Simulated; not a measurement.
Theory: DFT PBE, scalar-relativistic, plane waves, PAW. All cells share a 420 eV cutoff and Γ-centred k meshes spaced at most about 0.3 Å⁻¹ (about 0.25 or finer for metals, 2π included). No spin polarisation.

Each guess is relaxed in cell and atoms at zero pressure, on a coarse mesh first where it starts far from rest and then on a converged one. The steps can't lower the symmetry of the start, but it can rise. Energies are static (0 K, no zero-point motion).

Two unrelaxed guesses for NbPdSe₄:

A.

```yaml
crystal:
  lattice:
    - [3.25383, 0.00000, 0.00000]
    - [0.00000, 3.25383, 0.00000]
    - [0.00000, 0.00000, 12.26143]
  atoms:
    - { symbol: Nb, position: [0.00000, 0.00000, 0.50000] }
    - { symbol: Pd, position: [0.00000, 0.00000, 0.00000] }
    - { symbol: Se, position: [0.50000, 0.50000, 0.36453] }
    - { symbol: Se, position: [0.50000, 0.50000, 0.86434] }
    - { symbol: Se, position: [0.50000, 0.50000, 0.13566] }
    - { symbol: Se, position: [0.50000, 0.50000, 0.63547] }
```

B.

```yaml
crystal:
  lattice:
    - [0.00000, 4.07294, 4.07294]
    - [4.07294, 0.00000, 4.07294]
    - [4.07294, 4.07294, 0.00000]
  atoms:
    - { symbol: Nb, position: [0.00000, 0.00000, 0.00000] }
    - { symbol: Pd, position: [0.75000, 0.75000, 0.75000] }
    - { symbol: Se, position: [0.37608, 0.87177, 0.37608] }
    - { symbol: Se, position: [0.37608, 0.37608, 0.87177] }
    - { symbol: Se, position: [0.37608, 0.37608, 0.37608] }
    - { symbol: Se, position: [0.87177, 0.37608, 0.37608] }
```

Problem. Do they relax into the same structure? If not, which is lower?

Solution. No. A ends lower, by 1.10 eV/atom. A: P4/mmm at 21.6 Å³/atom → P4/mmm at 23.3 Å³/atom; B: F-43m at 22.5 Å³/atom → F-43m at 19.7 Å³/atom. Counting Se atoms around Nb and Pd (those within 1.25 times the shortest such distance or 1.15 times the sum of covalent radii; the shortest distance is added where it is long for a bond), the end of A has Nb 8, Pd 8 and the end of B has Nb 12, Pd 12 from 3.2 Å. End of A. Conventional cell: a = 3.121 Å, c = 14.346 Å. Nb is surrounded by 8 Se at 2.73 Å and 4 Nb at 3.12 Å; around Pd lie 8 Se at 2.77 Å and 4 Pd at 3.12 Å; Se on its first site is surrounded by 4 Nb at 2.73 Å and 5 Se at 3.12–3.22 Å; 1 more site not described. End of B. Conventional cell: a = 7.790 Å. Around Nb lie 12 Se at 3.23 Å and 4 Pd at 3.37 Å; Pd is surrounded by 12 Se at 3.23 Å and 4 Nb at 3.37 Å; around Se lie 6 Se at 2.75–2.76 Å, 3 Nb at 3.23 Å and 3 Pd at 3.23 Å.

Ends held by symmetry can be saddle points. Neither end is the lowest form computed: that has Nb and Pd ordered on cadmium iodide sites, space group P-3m1 (No. 164) and lies 279 meV/atom below the better end. Weakly bound directions are ill-defined at this level, which has no dispersion term (P4/mmm), and this can change margins and order among such cells. In P4/mmm, F-43m an odd number of electrons in the primitive cell allows no gap without spin; a larger cell or a magnetic state could open one. A magnetic state wasn't ruled out in cells without spin, among them P4/mmm, F-43m. Some candidate types were left out of the draw beforehand, so a known form may be missing.
